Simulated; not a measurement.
# La₃InN: dispersion energy and energy above zero pressure cell against volume per atom

Plane-wave density functional theory, PAW datasets, Gaussian smearing 0.05 eV: one cell with all forces under 0.002 eV/angstrom; stress (xx yy zz yz xz xy) and pressure positive in compression; spin moments; energy counted from the lowest of this functional's runs near zero pressure. The results are calculated, by an electronic-structure code.

Cell of the first row (space group Pm-3m, No. 221):
```
cell vectors (Å)
   4.9315     0.0000     0.0000
   0.0000     4.9315     0.0000
   0.0000     0.0000     4.9315
atoms (fractions of the cell vectors)
La  0.00000  0.50000  0.50000
La  0.50000  0.00000  0.50000
La  0.50000  0.50000  0.00000
In  0.00000  0.00000  0.00000
N   0.50000  0.50000  0.50000
```

Settings of every row: functional PBEsol; exact exchange fraction 0; fraction rule fixed; exchange screening 0 Å⁻¹; dispersion D3(BJ); spin treatment none; moment partition spheres; spin axis none; wave cutoff 420 eV; k mesh 6x6x6; SCF start atoms; lower state search light; symmetry use detected.

Atom first moment, atom hubbard u: 0 on all atoms.

Limits: no spin-orbit coupling, which matters for these elements.

| row | volume per atom (Å³) | dispersion energy (meV per atom) | energy above zero pressure cell (meV per atom) | pressure (GPa) |
| --- | --- | --- | --- | --- |
| 1 | 23.987 | ? | ? | ? |
| 2 | 24.487 | -465.7 | 2.57 | 1.67 |
| 3 | 24.986 | -456.1 | 0 | 0.02 |
| 4 | 25.486 | -446.9 | 2.35 | -1.47 |
| 5 | 25.986 | -438.1 | 9.11 | -2.81 |
| 6 | 26.058 | -436.8 | 10.41 | -2.99 |
| 7 | 26.962 | -421.7 | 33.2 | -5.03 |

Question: what dispersion energy and energy above zero pressure cell should row 1 give?

Worked fit of dispersion energy. Take u = (V_r/V)^(2/3) − 1 with V_r = 25.736 Å³ an atom, which is twice the finite (Eulerian) strain; such expansions in the strain, on which the Birch-Murnaghan equation of state is built, carry the rest volume and the bulk modulus. The shown rows have u = 0.03372, 0.01991, 0.00653, -0.00642, -0.00826, -0.03055. Least squares give dispersion energy = −442.44 − 683.7 × u − 164 × u² meV per atom; a straight line predicts inner rows, each left out in turn, worse (root mean square 0.07 against 0.035 meV per atom). All shown rows lie on it to the printed digit. The withheld row has u = 0.04804, so the fit gives −442.44 − 683.7 × (0.04804) − 164 × (0.04804)² = -475.7 meV per atom.

The calculation gave -475.6 meV per atom. The fit lies 0.1 meV per atom (0.19 % of the column's range) below it, one unit of the last digit. This row lies beyond the range of the fit.

Worked fit of energy above zero pressure cell. Take u = (V_r/V)^(2/3) − 1 with V_r = 25.736 Å³ an atom, which is twice the finite (Eulerian) strain; such expansions in the strain, on which the Birch-Murnaghan equation of state is built, carry the rest volume and the bulk modulus. The shown rows have u = 0.03372, 0.01991, 0.00653, -0.00642, -0.00826, -0.03055. Least squares give energy above zero pressure cell = 5.21 − 522.95 × u + 13021.6 × u² + 4891 × u³ meV per atom; a parabola predicts inner rows, each left out in turn, worse (root mean square 0.051 against 0.0086 meV per atom). The rows lie off it by 0.00, 0.00, 0.00, 0.01, -0.01, 0.00. Its lowest point lies at u = 0.0199, or V = 24.99 Å³ an atom, and the curvature there gives the bulk modulus at fixed shape and fractions, B = (4/9)(1 + u)² E″(u)/V = 78.9 GPa. The withheld row has u = 0.04804, so the fit gives 5.21 − 522.95 × (0.04804) + 13021.6 × (0.04804)² + 4891 × (0.04804)³ = 10.68 meV per atom.

The calculation gave 10.59 meV per atom. The fit lies 0.09 meV per atom (0.27 % of the column's range) above it; its largest miss of a shown row is 0.01 meV per atom. This row lies beyond the range of the fit.

The other values of row 1: pressure 3.48 GPa.

Time and hardware: 7 timed runs behind this (inputs of 5 atoms) took 1.1 to 1.6 s of wall time each (median 1.1 s), on 8 threads of Arm Neoverse V1. Launch command: `dft run input.yaml --threads 8 --pin off --max-ram 12288MiB --backend cpu --events-out ev --progress --plain --runs-dir out`. The hosts were shared, so the times are rough. The program was a development build.
